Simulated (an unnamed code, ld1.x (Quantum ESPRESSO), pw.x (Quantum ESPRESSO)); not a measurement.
From atom to crystal: ultrasoft potential for Al (Z = 13)

* Element: Al
* Generator: ld1.x (Quantum ESPRESSO) 7.5
* Type: ultrasoft
* Functional: PBE
* Relativity: scalar-relativistic
* Frozen core: [Ne]
* Valence charge: 3
* Reference configuration: 3s2 3p1
* Partial waves: 3s (bound): rcut 1.90, rcutus 2.10 bohr; 3s channel at 3.85 Ry: rcut 1.90, rcutus 2.10 bohr; 3p (bound): rcut 2.25, rcutus 2.45 bohr; 3p channel at 0.65 Ry: rcut 2.25, rcutus 2.45 bohr
* Local potential: all-electron potential smoothed inside 1.60 bohr (lloc = -1)
* Core correction: Bessel-smoothed model core, default radius (core density twice the valence density)
* Augmentation charge: PSQ, inside the norm-conserving radii

Crystal test: fcc Al in pw.x 7.5, no spin, 14³ k-points, Fermi–Dirac smearing 0.01 Ry, cutoffs 40/320 Ry. The reference is all-electron LAPW (unnamed code) with the same functional, mesh and smearing; V0 and B0 come from Birch–Murnaghan fits to the pressures at five volumes. Errors are pseudo minus all-electron; Δ is the rms difference of the E(V) curves that follow from these fits, minima aligned, over ±6 % about the mean V0. Mesh and smearing are coarse, so the numbers serve the comparison and aren't converged zero-temperature values; the lattice is a test structure that the element need not adopt.

All-electron: a0 = 4.040 Å (V0 = 16.49 Å³/atom), B0 = 76.6 GPa.

Q: How far does the potential miss the all-electron equation of state?

A: mean pressure error (GPa): +2.09; a0 (Å): 4.076; a0 error (%): +0.88; B0 error (%): -2.8; Δ (meV/atom): 7.3. This is a poor potential for the solid.

```tsv
V (Å³/atom)	P all-electron (GPa)	P pseudo (GPa)
15.701	4.22	6.72
16.114	1.87	4.14
16.527	-0.17	1.90
16.940	-1.94	-0.05
17.353	-3.46	-1.73
```

Q: At the middle volume, how do free energy and pressure move when the wave cutoff is lowered (ecutrho held at 320 Ry)?

A:

| cutoff (Ry) | shift of F (meV/atom) | shift of P (GPa) |
| --- | --- | --- |
| 18 | +3.8 | -0.03 |
| 24 | +1.3 | -0.01 |
| 32 | +0.2 | -0.01 |

The run at the middle volume (104 k-points, 5 iterations) took about 5.8 s on one core of a shared host (Intel(R) Xeon(R) Platinum 8259CL CPU @ 2.50GHz, 96 threads, 755 GiB, load 66).
